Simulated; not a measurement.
**NaErBr4: competing structures**

Level of theory: DFT PBE, scalar-relativistic, plane waves, PAW, and for the lanthanide a 4f-in-core norm-conserving potential. All cells share a 770 eV cutoff and Γ-centred k meshes spaced at most about 0.3 Å⁻¹ (about 0.25 or finer for metals, 2π included). No spin polarisation.

The zero of energy is the elements' standard structures at the same level; no fitted shifts are applied. The references include crystalline Br.

These are static total energies at zero pressure. Larger cells and other orderings weren't all tried, so the list isn't exhaustive. Weakly bound directions are ill-defined at this level, which has no dispersion term (P4/mmm at 45.2 Å³/atom), and this can change margins and order among such cells. Kohn–Sham gaps at this level usually fall short of measured ones. The zero gap of F-43m may come from the functional, which often closes small gaps. The reference form of Br is held partly by dispersion forces, which this level lacks.

Invented guesses were relaxed alike, and ends that match in structure were merged. ΔE counts from the first row. Coordination counts Br atoms around Er and Na (those within 1.25 times the shortest such distance or 1.15 times the sum of covalent radii, 1.27 where that leaves under three; a plus sign parts nearer from farther groups; the shortest distance is added where it exceeds 1.18 times the sum of covalent radii). The ends were matched against large subsets of the Crystallography Open Database and the Materials Project, so a missing match doesn't prove that a structure is unreported.

| # | reached from | type and space group | atoms | Å³/atom | coordination | ΔE (meV/atom) | gap on mesh (eV) | in databases |
| --- | --- | --- | --- | --- | --- | --- | --- | --- |
| 1 | BaSrI4 type (P4/mmm) | P4/mmm (No. 123) | 6 | 29.7 | Na 8, Er 8 | 0 | 2.31 | no match |
| 2 | KAlF4 type (P4/mmm) | P4/mmm (No. 123) | 6 | 45.2 | Na 8+8 from 4.3 Å, Er 6 | 93 | 2.72 | no match |
| 3 | TiNbB4 type (P6/mmm) | P6/mmm (No. 191) | 6 | 29.6 | Na 12 from 3.7 Å, Er 12 | 840 | 0.00 | no match |
| 4 | CeNdAl4 type (F-43m) | F-43m (No. 216) | 6 | 31.0 | Na 12 from 3.8 Å, Er 12 from 3.8 Å | 1501 | 0.00 | no match |

The lowest: Space group P4/mmm (No. 123), tetragonal, a = 4.943 Å, c = 7.281 Å. Around Na lie 8 Br at 3.15 Å; Er has 8 Br at 2.99 Å; Br has 2 Er at 2.99 Å, 2 Na at 3.15 Å, 5 Br at 3.38–3.50 Å and 1 Br at 3.90 Å. Its energy over the elements is −1.631 eV/atom. A negative formation energy is needed for stability but isn't enough: competing phases decide. An observed structure of this formula, if there is one, may be missing.

```cif
data_structure
_symmetry_space_group_name_H-M 'P4/mmm'
_symmetry_Int_Tables_number 123
_cell_length_a 4.9432
_cell_length_b 4.9432
_cell_length_c 7.2807
_cell_angle_alpha 90.000
_cell_angle_beta 90.000
_cell_angle_gamma 90.000
_cell_volume 177.90
loop_
_atom_site_label
_atom_site_type_symbol
_atom_site_symmetry_multiplicity
_atom_site_Wyckoff_symbol
_atom_site_fract_x
_atom_site_fract_y
_atom_site_fract_z
_atom_site_occupancy
Na1 Na 1 b 0.00000 0.00000 0.50000 1
Er1 Er 1 c 0.50000 0.50000 0.00000 1
Br1 Br 4 i 0.00000 0.50000 0.23214 1
```

The second: Space group P4/mmm (No. 123), tetragonal, a = 5.478 Å, c = 9.033 Å. Na has 8 Br at 4.25 Å (long against the sum of covalent radii); Er is surrounded by 6 Br at 2.74–2.76 Å; Br on a site of symmetry 4mm is surrounded by 1 Er at 2.76 Å, 1 Br at 3.52 Å, 4 Br at 3.88 Å and 4 Na at 4.25 Å; around Br on a site of symmetry mmm lie 2 Er at 2.74 Å. Counting Br atoms around Er and Na, the first has Na 8, Er 8 and the second has Na 8+8 from 4.3 Å, Er 6. Cells relaxed within their symmetry can be saddle points.

```
Na Er Br
1.0
     5.47761    0.00000    0.00000
     0.00000    5.47761    0.00000
     0.00000    0.00000    9.03277
Na Er Br
1 1 4
Direct
  0.00000 0.00000 0.00000
  0.50000 0.50000 0.50000
  0.50000 0.50000 0.80504
  0.50000 0.50000 0.19496
  0.50000 0.00000 0.50000
  0.00000 0.50000 0.50000
```

Some candidate types were left out of the draw beforehand, so a known form may be missing.

The lanthanide is trivalent by construction, without f bands, f moments or other valences. The reference runs of the other elements, and any phases without the lanthanide, used 420 eV, which shifts energies against them by under 10 meV/atom. The lanthanide's reference is the lowest of its hcp, dhcp and fcc cells.
